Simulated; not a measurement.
Single point with PBE, no spin polarisation. Cutoff 420 eV, PAW datasets, 4×4×4 (shifted by 0.5, 0, 0 steps) k mesh, fermi-dirac filling (width 0.1 eV).

Computed maps in the lattice plane spanned by a (left to right, 5.32 Å, 16 points from zero) and b (bottom to top, 5.33 Å, 16 points from zero), 60° apart, at height 0.633 along c. The fields are smooth PAW ones with compensation charges, not the true ones near nuclei.

Valence density. Digits on a logarithmic scale: 0 up to 0.03 e/Å³, each further digit a factor of 1.6, 9 from 1.3 e/Å³ up:
```
5433334556788765
6654445666666666
8876556788765567
9998656899986568
9999866899998669
9999976799999767
9999986689999866
6999986568999965
5679876666789765
4456666666666654
3344556799865544
3333456899996543
3223346899999643
3222335799999854
3322334589999964
4333334468999865
```

ELF. Ten even steps from '0' (0.02) to '9' (0.78):
```
3321123332233223
2333333322222232
4443333443223322
7874232478742324
8998322489984224
7999723279997333
4899842248998422
2588742324788523
3345422332245433
3333223222322333
2223332355323332
0001332479842332
0000133489985332
0000023479998432
2000013347998433
3200013323687323
```

**Question.** The cell is SrRh2. Which atoms lie within 0.2 Å of this plane, and where (fractions of a and b)?

**Answer.** Rh at (0.63, 0.62), Rh at (0.13, 0.63), Rh at (0.63, 0.13). The whole cell:
```xyz
6
Lattice="0.0126 3.7897 3.7355 3.8255 0.0376 3.7105 3.9093 3.8486 -0.0462" Properties=species:S:1:pos:R:3 pbc="T T T"
Rh    4.8620    4.8381    4.6261
Rh    4.8322    2.8967    2.7619
Rh    2.8605    2.9052    4.6509
Rh    2.9983    4.8152    2.8117
Sr    3.8873    3.8713   -0.0011
Sr    1.9405    1.9278    1.8342
```

Origin: a strained cell with displaced atoms, so it need not be a known compound. Caveats: many states at the Fermi level without spin polarisation, so a magnetic state may lie lower; the k mesh is coarse if the cell is a metal.

The run behind this (6 atoms in its input) needed 26 s of wall time on one thread (processor not recorded). The program was a development build.
